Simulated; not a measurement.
Level of theory: DFT PBE, scalar-relativistic, plane waves, PAW. All cells share a 420 eV cutoff and Γ-centred k meshes spaced at most about 0.3 Å⁻¹ (about 0.25 or finer for metals, 2π included). No spin polarisation in the final relaxations.

All energies are static (0 K, no zero-point motion).

Two forms of Ga2GeO were relaxed alike.

A.

```xyz
4
Lattice="4.9385 0.0000 0.0000 -2.4693 4.2769 0.0000 0.0000 0.0000 3.8198" Properties=species:S:1:pos:R:3 pbc="T T T"
Ga    0.0000    2.8512    0.0000
Ga    2.4693    1.4256    0.0000
Ge    0.0000    0.0000    0.0000
O     0.0000    0.0000    1.9099
```

B.

```xyz
8
Lattice="4.2865 0.0000 0.0000 -2.1432 3.7122 0.0000 0.0000 0.0000 9.0984" Properties=species:S:1:pos:R:3 pbc="T T T"
Ga    0.0000    2.4748    4.2738
Ga    2.1432    1.2374    8.8230
Ga    2.1432    1.2374    4.8245
Ga    0.0000    2.4748    0.2754
Ge    0.0000    0.0000    6.8238
Ge    0.0000    0.0000    2.2746
O     2.1432    1.2374    6.8238
O     0.0000    2.4748    2.2746
```

Problem. Which is lower in energy, and by how much?

Solution. B is lower, by 126 meV/atom. A has space group P6/mmm (No. 191), 20.2 Å³/atom and no gap on its mesh; B has space group P6_3/mmc (No. 194), 18.1 Å³/atom and no gap. The denser one is the lower, and pressure would at first widen the difference. In A, Ga has 3 Ga at 2.85 Å and 3 Ge at 2.85 Å; around Ge lie 2 O at 1.91 Å and 6 Ga at 2.85 Å; O is surrounded by 2 Ge at 1.91 Å. In B, around Ga lies 1 O at 2.00 Å; Ge has 3 O at 2.47 Å; O is surrounded by 2 Ga at 2.00 Å and 3 Ge at 2.47 Å. Both come from invented guesses. A third cell relaxed alike, in P-6m2, lies 165 meV/atom below the lower of the two.

Cells relaxed within their symmetry can be saddle points.

Timing: 3 of the runs behind this (PBE cell relaxation; inputs of 4 to 8 atoms) took 86 s to 8.9 min of wall time each, on one thread of Arm Neoverse V1. Launch command: `dft run input.yaml --threads 1 --pin off --max-ram 2560MiB --backend cpu --events-out ev --progress --plain --runs-dir out`. The hosts were shared with other jobs. The program was a development build.
